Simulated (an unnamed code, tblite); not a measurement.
## A script for Mg2ZnS3 (GFN1-xTB)

These are simulated results from tblite 0.8.0, not measurements. The cell was built from a prototype and was relaxed with r2SCAN in plane waves (unnamed code). It may be hypothetical. All runs are without spin polarisation.

Space group I4/mmm (No. 139), tetragonal; a = 3.647 Å, c = 15.478 Å in the conventional setting, 17.16 Å³ an atom. Around Mg lie 6 S at 2.56–2.63 Å; around S lie 1 Zn at 2.55 Å and 5 Mg at 2.58–2.63 Å; around S lie 2 Mg at 2.56 Å and 4 Zn at 2.58 Å; around Zn lie 6 S at 2.55–2.58 Å.

tblite solves periodic systems at the zone centre alone, so the script builds a cluster of 3×3×1 conventional cells (108 atoms), which folds in a coarse mesh of k points.

Input script:

```python
import json
from ase import Atoms
from ase.build import make_supercell
from ase.units import Bohr, GPa, Hartree
from tblite.interface import Calculator

atoms = Atoms(['Mg', 'S', 'Mg', 'S', 'Zn', 'S'],
              cell=[[-1.8234879, 1.8234879, 7.73914772], [1.8234879, -1.8234879, 7.73914772], [1.8234879, 1.8234879, -7.73914772]],
              scaled_positions=[[0.83463231, 0.83463231, 0.0], [0.664660848, 0.664660848, 0.0], [0.16536769, 0.16536769, 0.0], [0.0, 0.0, 0.0], [0.5, 0.5, 0.0], [0.335339152, 0.335339152, 0.0]],
              pbc=True)
cluster = make_supercell(atoms, [[0, 3, 3], [3, 0, 3], [1, 1, 0]])
calc = Calculator('GFN1-xTB', cluster.numbers, cluster.positions / Bohr, lattice=cluster.cell[:] / Bohr, periodic=cluster.pbc)
calc.set('temperature', 0.02 / Hartree)
calc.set('max-iter', 150)
res = calc.singlepoint()
levels = res.get('orbital-energies') * Hartree
nv = round(res.get('orbital-occupations').sum() / 2)
cells = len(cluster) // len(atoms)
out = {'energy_per_cell': res.get('energy') * Hartree / cells, 'homo': levels[nv - 1], 'lumo': levels[nv],
       'stress': (-res.get('virial') * Hartree / cluster.get_volume() / GPa).tolist(), 'charges': res.get('charges')[:len(atoms)].tolist(), 'electrons': 2 * nv / cells}
json.dump(out, open('results.json', 'w'))
for key, value in out.items():
    print(key, value)
```

Command: `python run.py`.

The log:

```
------------------------------------------------------------
  cycle        total energy    energy error   density error
------------------------------------------------------------
      1     -238.3947045989  -2.3766816E+02   9.0942109E-01
      2     -244.4459271535  -6.0512226E+00   2.9420636E-01
      3     -244.6485834350  -2.0265628E-01   2.2181926E-01
      4     -244.4011437625   2.4743967E-01   1.3129440E-01
      5     -244.9081148038  -5.0697104E-01   2.9578507E-02
      6     -244.6952214001   2.1289340E-01   4.5646211E-02
      7     -245.0413574151  -3.4613601E-01   1.0948253E-02
      8     -245.0438480872  -2.4906721E-03   8.4298345E-03
      9     -245.0445036684  -6.5558122E-04   7.2779582E-03
     10     -245.0454648598  -9.6119137E-04   6.2774736E-03
     11     -245.0463289730  -8.6411325E-04   3.2487871E-03
     12     -245.0469965951  -6.6762204E-04   1.3927348E-03
     13     -245.0470509228  -5.4327748E-05   9.3323948E-04
     14     -245.0470109227   4.0000065E-05   1.0211827E-03
     15     -245.0470402726  -2.9349848E-05   8.3962929E-04
     16     -245.0471414583  -1.0118569E-04   2.2507585E-04
     17     -245.0471209550   2.0503231E-05   4.1343088E-04
     18     -245.0471343574  -1.3402390E-05   2.7958100E-04
     19     -245.0471455789  -1.1221438E-05   3.9920750E-05
     20     -245.0471454129   1.6600958E-07   5.0998268E-05
     21     -245.0471457140  -3.0113245E-07   2.4105809E-05
     22     -245.0471457661  -5.2134112E-08   9.1293436E-06
------------------------------------------------------------

energy_per_cell -370.4484709784233
homo -11.341642701272296
lumo -11.341640811935639
stress [[3.1868211924011756, 2.167555130948549e-06, -3.1827967180657696e-06], [2.1675551309626257e-06, 3.1868211924017316, -3.1827967633528956e-06], [-3.1827967180797782e-06, -3.1827967632548414e-06, 1.0490720405215468]]
charges [0.41303810421075593, -0.39994034998839373, 0.4130374058877512, -0.31214761653315004, 0.285984546718163, -0.3999405043665471]
electrons 24.0
```

The cycle table is in hartree for the whole cluster, and the lines after it are in eV (the energy for one cell). The printed stress is in GPa and positive in compression, and the pressure is its mean diagonal.

GFN1-xTB gives no gap at the points read. On the same cell, plane-wave PBE (unnamed code, 10×10×10 k points and the special points) gives a gap of 1.29 eV and r2SCAN a gap of 1.76 eV; on shared hosts these took about 15 and 43 core-seconds on the 6-atom cell. Semilocal gaps usually lie below measured ones. This method closes a gap that PBE finds, a failure in kind.

The same script was run on cells scaled at fixed shape and fractional coordinates:

| volume (Å³/atom) | energy (meV/atom) | pressure (GPa, positive in compression) | gap (eV) |
| --- | --- | --- | --- |
| 15.10 | 106.3 | 15.32 | 0.00 |
| 16.13 | 32.6 | 7.96 | 0.01 |
| 17.16 | 0.0 | 2.47 | 0.00 |
| 18.19 | -2.4 | -1.56 | 0.00 |
| 19.21 | 17.7 | -4.53 | 0.00 |

A Birch-Murnaghan fit puts the minimum at 17.75 Å³/atom, 3.5 % above the given cell, with a bulk modulus of 67.6 GPa at fixed shape.

xTB was fitted mostly to molecules, and a small cluster samples few k points, so gaps, pressures and kinks along a curve can be far from a solid's.
